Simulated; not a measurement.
**Rb3Bi: the cell at several levels of theory**

An exercise on one series of results from a longer session: the logs are not shown, and one member is left open.

Program: an electronic-structure code. PAW datasets, plane waves, zero pressure. No spin polarisation. The prototype was imposed, so other structures may be more stable.

## Starting point

The symmetry is Fm-3m (No. 225, cubic); a = 8.662 Å in the conventional setting, 40.61 Å³ an atom. Around Rb lie 4 Rb at 3.75 Å and 4 Bi at 3.75 Å; around Rb lie 8 Rb at 3.75 Å; around Bi lie 8 Rb at 3.75 Å.

The structure in full:

```
CELL_PARAMETERS angstrom
0.00000 4.33082 4.33082
4.33082 0.00000 4.33082
4.33082 4.33082 0.00000
ATOMIC_POSITIONS crystal
Rb 0.25000 0.25000 0.25000
Rb 0.75000 0.75000 0.75000
Rb 0.50000 0.50000 0.50000
Bi 0.00000 0.00000 0.00000
```

The first run:

input.yaml reads:

```yaml
crystal:
  lattice:
    - [0.0, 4.3308198392, 4.3308198392]
    - [4.3308198392, 0.0, 4.3308198392]
    - [4.3308198392, 4.3308198392, 0.0]
  atoms:
    - { symbol: Rb, position: [0.25, 0.25, 0.25] }
    - { symbol: Rb, position: [0.75, 0.75, 0.75] }
    - { symbol: Rb, position: [0.5, 0.5, 0.5] }
    - { symbol: Bi, position: [0.0, 0.0, 0.0] }
kpoints:
  mp_grid: { grid: [6, 6, 6] }
hamiltonian:
  xc: pbe
scf:
  occupations: { method: fermi_dirac, width: 0.02 }
relax:
  f_tol: 0.005
  cell: {}
```

Started as:

```sh
$ dft run input.yaml --threads 2 --pin off --max-ram 2211MiB --backend cpu --events-out ev --progress --plain --runs-dir out
```

Among the steps run: PBE: cell and atoms; Relaxation with r2SCAN; Relaxing with PBEsol; LDA: cell and atoms; Relaxing with HSE06.

One table of the session follows, with a row left open; its other results are not shown here.

```
 level  a (Å)  volume (Å³/atom)
   PBE  9.154            47.942
r2SCAN  8.989            45.388
PBEsol      ?                 ?
   LDA  8.680            40.878
 HSE06  9.039            46.164
```

Estimate the missing values for PBEsol.

The run gave: a (Å): 8.911; volume (Å³/atom): 44.219. In the column «a (Å)» it lies between LDA (8.680) and r2SCAN (8.989).

From the start to the first minimum the volume moved by +18.0 %. The volume runs from LDA (least) to PBE (most), a spread of 17.3 %, or 5.5 % in length if all axes shared it alike. The meshes differ: PBE 6×6×6, r2SCAN 4×4×4, PBEsol 4×4×4, LDA 4×4×4, HSE06 4×4×4.

Wall time of the runs with 4 atoms in the input: LDA relaxation, 5.9 s; PBEsol relaxation, 6.4 s; PBE relaxation, 9.2 s; r2SCAN relaxation, 15 s; HSE06 relaxation, 2.9 min. They ran on 2 threads of Arm Neoverse V1. The times give a sense of scale, and aren't a controlled comparison. The hosts were shared, so the times are rough. The program was a development build.
